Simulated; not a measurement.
Ti₆Ge: competing structures

Computed with an electronic-structure code, DFT PBE, scalar-relativistic, plane waves, PAW. All cells share a 420 eV cutoff and Γ-centred k meshes spaced at most about 0.3 Å⁻¹ (about 0.25 or finer for metals, 2π included). No spin polarisation.

Energies over the elements count from the elements' standard structures at the same level, with no fitted energy shifts.

All energies are static (0 K, no zero-point motion). Larger cells and other orderings weren't all tried, so the list isn't exhaustive. The k mesh leaves some 4 meV/atom of noise in the energy of each metallic cell.

Invented guesses were relaxed alike, and ends that match in structure were merged. ΔE counts from the first row. Coordination counts Ti atoms around Ge (those within 1.25 times the shortest such distance or 1.15 times the sum of covalent radii; a plus sign parts nearer from farther groups).

```csv
#,reached from,type and space group,atoms,Å³/atom,coordination,ΔE (meV/atom),gap on mesh (eV)
1,random cell,P-62m (No. 189),7,17.0,Ge 12,0,0.00
2,random cell,Fm-3m (No. 225),7,17.8,Ge 12,58,0.00
3,random cell,P4/mmm (No. 123),7,17.5,Ge 12,61,0.00
4,random cell,I4/mmm (No. 139),7,18.1,Ge 8+4,83,0.00
```

The lowest: Space group P-62m (No. 189), hexagonal, a = 5.386 Å, c = 4.741 Å. Ti on its first site is surrounded by 6 Ti at 2.59–2.70 Å, 1 Ge at 2.60 Å, 1 Ge at 2.78 Å and 4 Ti at 3.30 Å; Ti on its second site is surrounded by 2 Ti at 2.59 Å, 2 Ge at 2.94 Å and 10 Ti at 3.02–3.30 Å; Ge has 3 Ti at 2.60 Å, 3 Ti at 2.78 Å and 6 Ti at 2.94 Å. Its energy over the elements is +0.03 eV/atom. The formation energy is too near zero to say whether this cell lies below the elements. An observed structure of this formula, if there is one, may be missing.

```
CELL_PARAMETERS angstrom
5.38603 0.00000 0.00000
-2.69302 4.66444 0.00000
0.00000 0.00000 4.74071
ATOMIC_POSITIONS crystal
Ti 0.51650 0.00000 0.50000
Ti 0.00000 0.51650 0.50000
Ti 0.48350 0.48350 0.50000
Ti 0.32361 0.00000 0.00000
Ti 0.00000 0.32361 0.00000
Ti 0.67639 0.67639 0.00000
Ge 0.00000 0.00000 0.50000
```

The second: Space group Fm-3m (No. 225), cubic, a = 7.929 Å. Ti has 2 Ge at 2.80 Å and 8 Ti at 2.80 Å; Ge has 12 Ti at 2.80 Å. Counting Ti atoms around Ge, the first and the second both have Ge 12. Cells relaxed within their symmetry can be saddle points.

```yaml
crystal:
  lattice:
    - [0.00000, 3.96456, 3.96456]
    - [3.96456, 0.00000, 3.96456]
    - [3.96456, 3.96456, 0.00000]
  atoms:
    - { symbol: Ti, position: [0.50000, 0.00000, 0.00000] }
    - { symbol: Ti, position: [0.00000, 0.50000, 0.50000] }
    - { symbol: Ti, position: [0.00000, 0.50000, 0.00000] }
    - { symbol: Ti, position: [0.50000, 0.00000, 0.50000] }
    - { symbol: Ti, position: [0.00000, 0.00000, 0.50000] }
    - { symbol: Ti, position: [0.50000, 0.50000, 0.00000] }
    - { symbol: Ge, position: [0.00000, 0.00000, 0.00000] }
```

Some structure types and database cells were kept out of the candidates from the start, so a known form may be missing.
